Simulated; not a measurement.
## ZrC: a first pass over candidate cells

Theory: DFT PBE, scalar-relativistic, plane waves, PAW. Each cell gets a short relaxation within its symmetry: 420 eV, a coarse mesh through Γ, smearing of 0.2 eV, at most 16 steps to 0.08 eV/Å and 0.8 GPa. No spin polarisation. Energies are free energies per atom, good to about 0.1 eV/atom between metallic cells, end volumes are rough, and groups of ends are read at 0.1 Å.

The candidates are structure types from databases with the species swapped and random cells on Wyckoff sites, with guessed sizes.

```csv
#,made from,sites,V start (Å³/atom)
1,random sites (P-1),"Zr 1f, 2i; C 1e, 1b, 1g",14.3
2,TePt cell (P6_3/mmc),Zr 2c; C 2a,12.0
3,random sites (C2/m),Zr 2a; C 2b,15.7
4,random sites (I4/mmm),"Zr 4d, 2a, 2b; C 8j",18.1
5,TaP cell (I4_1/amd),Zr 4a; C 4b,12.8
6,random sites (P-3m1),"Zr 1b, 1a; C 2d",15.6
7,HfAu cell (P4/nmm),Zr 2c; C 2c,14.3
8,CdAu cell (Pm-3m),Zr 1b; C 1a,12.3
9,random sites (P6/mmm),Zr 1a; C 1b,16.6
10,YbP cell (Fm-3m),Zr 4b; C 4a,14.6
11,random sites (P-6m2),Zr 1b; C 1c,16.5
12,EuAs cell (P-6m2),"Zr 1b, 1c; C 2i",15.7
13,random sites (I4/mmm),Zr 2a; C 2b,17.0
14,FeSn cell (P6/mmm),"Zr 1a, 2d; C 3f",13.8
15,random sites (Cmmm),"Zr 2c, 2a; C 4e",17.0
16,random sites (P6/mmm),Zr 2c; C 2d,15.2
17,random sites (P4mm),Zr 1a; C 1b,16.1
18,BeO cell (F-43m),Zr 4a; C 4d,12.5
19,random sites (R3m),Zr 3a; C 3a,15.4
20,random sites (Amm2),Zr 2a; C 2a,15.3
21,CdPd cell (P4/mmm),Zr 1a; C 1d,12.7
22,random sites (P3m1),"Zr 1a, 3d; C 3d, 1c",14.4
23,CrS cell (C2/c),Zr 4a; C 4e,14.2
24,random sites (I4/mmm),Zr 4d; C 4e,16.0
25,random sites (P6/mmm),Zr 1b; C 1a,15.7
26,TlIn cell (R-3m),Zr 3a; C 3b,14.5
27,random sites (Fd-3m),Zr 8a; C 8b,15.2
28,random sites (P4/mmm),"Zr 1b, 1d; C 2h",15.0
29,BaS cell (Fm-3m),Zr 4a; C 4b,16.5
30,CdAu cell (Pmma),Zr 2e; C 2f,12.3
31,random sites (Pnnm),Zr 4g; C 4f,14.7
32,NbRu cell (Pm-3m),Zr 1a; C 1b,16.2
33,ZrCl cell (P-3m1),Zr 2d; C 2d,15.1
34,FeGe cell (P2_13),Zr 4a; C 4a,12.5
```

Problem. What does the screen give?

Solution. The lowest end has space group Fm-3m (No. 225) and 13.0 Å³/atom; candidates 3, 7, 10, 13, 19, 26, 29 and 34 all fall into it. The lowest start before relaxing, candidate 10, is one of them.

| # | E start (eV/atom) | E end (eV/atom) | end group | V end (Å³/atom) | finished | same end as |
| --- | --- | --- | --- | --- | --- | --- |
| 34 | 1.49 | 0.00 | Fm-3m | 13.0 | yes | - |
| 7 | 2.38 | 0.01 | Fm-3m | 13.0 | yes | 34 |
| 26 | 2.59 | 0.01 | Fm-3m | 13.0 | yes | 34 |
| 10 | 0.12 | 0.02 | Fm-3m | 13.1 | yes | 34 |
| 29 | 0.43 | 0.02 | Fm-3m | 13.1 | yes | 34 |
| 13 | 1.00 | 0.02 | Fm-3m | 13.1 | yes | 34 |
| 19 | 0.45 | 0.02 | Fm-3m | 13.0 | yes | 34 |
| 3 | 1.50 | 0.02 | Fm-3m | 13.1 | yes | 34 |
| 2 | 0.37 | 0.18 | P6_3/mmc | 13.0 | yes | - |
| 12 | 0.58 | 0.18 | P6_3/mmc | 13.0 | yes | 2 |
| 33 | 3.24 | 0.46 | P-3m1 | 15.0 | stopped early | - |
| 23 | 0.77 | 0.57 | P6_3/mmc | 13.8 | yes | - |
| 6 | 1.70 | 0.57 | P6_3/mmc | 13.8 | yes | 23 |
| 18 | 1.32 | 0.64 | F-43m | 16.5 | yes | - |
| 22 | 4.92 | 0.64 | P-6m2 | 14.6 | yes | - |
| 11 | 1.00 | 0.74 | P-6m2 | 13.6 | yes | - |
| 14 | 1.01 | 0.75 | P6/mmm | 13.7 | yes | - |
| 31 | 1.84 | 0.80 | P4_2/mnm | 16.5 | yes | - |
| 30 | 1.67 | 0.89 | Cmmm | 13.6 | yes | - |
| 4 | 1.04 | 0.99 | I4/mmm | 17.1 | yes | - |
| 5 | 1.16 | 1.00 | I4_1/amd | 14.9 | yes | - |
| 24 | 1.42 | 1.11 | I4/mmm | 15.3 | yes | - |
| 17 | 1.55 | 1.13 | P4mm | 13.4 | yes | - |
| 15 | 2.11 | 1.19 | P4/mmm | 14.4 | yes | - |
| 32 | 1.67 | 1.24 | Pm-3m | 12.5 | yes | - |
| 21 | 1.35 | 1.24 | P4/mmm | 12.4 | yes | 32 |
| 8 | 1.25 | 1.25 | Pm-3m | 12.5 | yes | 32 |
| 20 | 1.74 | 1.30 | P4/mmm | 20.5 | yes | - |
| 1 | 6.02 | 1.42 | P-1 | 14.0 | stopped early | - |
| 28 | 3.23 | 2.19 | P4/mmm | 23.3 | yes | - |
| 27 | 2.88 | 2.79 | Fd-3m | 13.5 | yes | - |
| 9 | 3.50 | 2.85 | P6/mmm | 18.2 | yes | - |
| 25 | 3.43 | 2.85 | P6/mmm | 18.1 | yes | 9 |
| 16 | 5.12 | 3.31 | P6/mmm | 25.1 | yes | - |

Energies count from the lowest end; groups are read at 0.1 Å. Cells stopped early, at the step cap or the time limit, are upper bounds. Ends are matched loosely, so a merged end can be a slightly distorted copy, and ends listed apart can be strained forms of one structure.

The runs shown took about 15 CPU minutes on Arm Neoverse V1, a shared host. Some types were kept out of the candidates beforehand, so the set may lack a known form.
